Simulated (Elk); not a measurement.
## Band table of Ir (bcc type), speed of light × 3

```
Ir
1.0
    -1.53651    1.53651    1.53651
     1.53651   -1.53651    1.53651
     1.53651    1.53651   -1.53651
Ir
1
Cartesian
  0.0000 0.0000 0.0000
```

The cell is a prototype at a set volume, not relaxed; it needn't be the stable phase.

Computed with Elk 11.2.3 (with local patches); functional PBE, scalar-relativistic. Settings: a Γ-centred 18×18×18 k mesh, Fermi–Dirac smearing of 0.082 eV, R·Kmax = 7.5, lmax = 8, sphere radii Ir 2.39 bohr, no spin polarisation. Methods: all-electron APW+lo with Dirac cores.

This run: bcc, speed of light scaled by 3.

The speed of light is scaled for the sake of the experiment; factors under 1 make relativity stronger than in nature.

Spin–orbit coupling is left out of the bands (the Dirac cores keep it), which matters for the heavy atoms. Elk's basis wasn't converged run by run.

Path points, in fractions of the reciprocal vectors: Γ (0.000, 0.000, 0.000), H (0.500, -0.500, 0.500), N (0.000, 0.000, 0.500), P (0.250, 0.250, 0.250). The distance column jumps between branches of the path. Levels in eV from the Fermi level; bands 11 to 16, counted from the lowest band of the run. The gap is zero.

```
# k(1/Å) point b11 b12 b13 b14 b15 b16
0.000 Γ -7.66 -3.62 -3.62 -3.62 -0.63 -0.63
0.292 - -7.23 -3.60 -3.60 -3.43 -1.08 -0.45
0.584 - -6.10 -3.48 -3.48 -2.86 -2.24 0.03
0.876 - -4.96 -3.67 -3.07 -3.07 -1.98 0.94
1.168 - -5.02 -4.82 -2.21 -2.21 -0.90 2.71
1.460 - -6.08 -5.68 -0.91 -0.91 0.25 5.29
1.753 - -6.75 -6.61 0.61 0.61 1.10 7.97
2.045 H -6.99 -6.99 1.43 1.43 1.43 9.33
2.334 - -6.73 -6.64 0.30 0.57 1.49 9.02
2.623 - -6.15 -5.65 -1.84 -1.05 1.66 7.90
2.912 - -5.94 -4.05 -3.73 -1.78 1.87 5.89
3.201 - -6.46 -4.98 -1.98 -1.16 2.05 3.38
3.490 N -6.76 -5.42 -0.63 -0.12 1.36 2.12
3.780 - -6.56 -5.27 -0.85 -0.22 0.13 1.31
4.069 - -6.15 -4.86 -2.26 -1.00 -0.40 -0.40
4.358 - -6.33 -4.30 -3.49 -2.06 -1.17 -0.53
4.647 - -7.24 -3.81 -3.62 -3.20 -0.88 -0.60
4.936 Γ -7.66 -3.62 -3.62 -3.62 -0.63 -0.63
5.231 - -7.22 -3.77 -3.77 -3.11 -0.75 -0.75
5.526 - -6.15 -4.22 -4.22 -1.51 -0.82 -0.82
5.822 - -4.89 -4.75 -4.75 -0.65 -0.65 1.15
6.117 - -4.99 -4.99 -3.87 -0.36 -0.36 4.46
6.412 - -4.83 -4.83 -3.63 -0.11 -0.11 7.78
6.707 P -4.37 -4.37 -4.37 -0.01 -0.01 9.85
7.002 - -5.35 -3.92 -3.92 -0.12 -0.12 9.86
7.297 - -5.60 -3.95 -3.95 -0.23 -0.23 9.65
7.592 - -4.73 -4.73 -4.68 0.01 0.01 9.92
7.887 - -5.83 -5.83 -2.64 0.56 0.56 10.00
8.182 - -6.67 -6.67 -0.05 1.16 1.16 9.60
8.478 H -6.99 -6.99 1.43 1.43 1.43 9.33
10.248 P -4.37 -4.37 -4.37 -0.01 -0.01 9.85
10.504 - -4.99 -4.78 -3.40 -0.15 -0.04 8.85
10.759 - -5.67 -5.29 -2.05 -0.37 -0.07 6.42
11.015 - -6.46 -5.40 -0.56 -0.34 -0.11 4.03
11.271 N -6.76 -5.42 -0.63 -0.12 1.36 2.12
```

Run time: the Elk run behind this took 37 s (wall time) on one thread of Arm Neoverse V1. Launch command: `OMP_NUM_THREADS=1 elk`. The host was shared with other jobs.
